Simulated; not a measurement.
This guess for C2N3 is about to be relaxed.

Space group R32:H (No. 155). a = 5.215 Å, b = 5.215 Å, c = 6.317 Å, α = 90.00°, β = 90.00°, γ = 120.00°
| atom | site | symmetry | x | y | z |
| --- | --- | --- | --- | --- | --- |
| C | 6c | 3. | 0.0000 | 0.0000 | 0.2600 |
| N | 9d | .2 | 0.6667 | 0.5833 | 0.3333 |

The calculation used DFT PBE, scalar-relativistic, plane waves, PAW. Cutoff 420 eV, Gaussian smearing, Γ-centred meshes. Cell and atoms relax first on a coarse mesh, the cell is then made exact in the group found at 0.06 to 0.08 Å, and last on a converged mesh; the steps can't lower the symmetry of their start. No spin polarisation.

A guess keeps its type if space group and coordination stay and the shape of the cell changes little (axis ratios within about 15 %, angles within 6°); the volume may change.

**Question.** Does this structure survive the relaxation?

**Answer.** It doesn't keep its type. The symmetry stays R32 (No. 155). The volume per atom grows by 22.3 %, from 9.9 to 12.1 Å³. The shortest distance goes from 2.04 Å (C–N) to 1.34 Å (C–N). The ratio c/a of the conventional cell changes by a factor of 2.30. Counting neighbours within 15 % of an atom's shortest distance, the start has C 6, N 8 and the end C 3, N 2. In detail, at the end around C lie 3 N at 1.34 Å; N is surrounded by 2 C at 1.34 Å.

```cif
data_structure
_symmetry_space_group_name_H-M 'R32:H'
_symmetry_Int_Tables_number 155
_cell_length_a 4.2245
_cell_length_b 4.2245
_cell_length_c 11.7705
_cell_angle_alpha 90.000
_cell_angle_beta 90.000
_cell_angle_gamma 120.000
_cell_volume 181.92
loop_
_atom_site_label
_atom_site_type_symbol
_atom_site_symmetry_multiplicity
_atom_site_Wyckoff_symbol
_atom_site_fract_x
_atom_site_fract_y
_atom_site_fract_z
_atom_site_occupancy
C1 C 6 c 0.33333 0.66667 0.99997 1
N1 N 9 d 0.00000 0.36919 0.00000 1
```

Formation energies are uncorrected and refer to the elements' standard structures at the same level (N₂ as a molecule).

**Question.** At what energy does it end?

**Answer.** +0.70 eV/atom. The separate elements lie lower, so it is unstable against them.

The last run used a 12×12×12 mesh for its 5-atom cell and Gaussian smearing of 0.10 eV. Weakly bound directions are ill-defined at this level, which has no dispersion term. An odd number of electrons in the primitive cell allows no gap without spin; a larger cell or a magnetic state could open one. The cell is a metal run without spin; a magnetic state may lie lower. The reference form of C is held partly by dispersion forces, which this level lacks. A structure relaxed within its symmetry needn't be a true minimum. Another cell of the same search, in C2, lies 142 meV/atom lower, so this cell isn't the stable form at this level.

Run times: 7 of the runs behind this (inputs of 5 to 10 atoms; 1 unconverged or failed) lasted 11 s to 9.6 min of wall time each (median 55 s), on 1 to 4 threads of AMD EPYC (Zen 3). Among them: PBE single point (2 runs, 5 atoms), 11 to 19 s each on one thread; PBE cell relaxation (4 runs, 5 to 10 atoms), 55 s to 9.6 min each on 1 to 4 threads. Launch command of the longest: `dft run input.yaml --threads 1 --pin off --max-ram 2560MiB --backend cpu --events-out ev --progress --plain --runs-dir out`. This isn't a like-for-like benchmark. The hosts were shared, so the times are rough. The program was a development build.
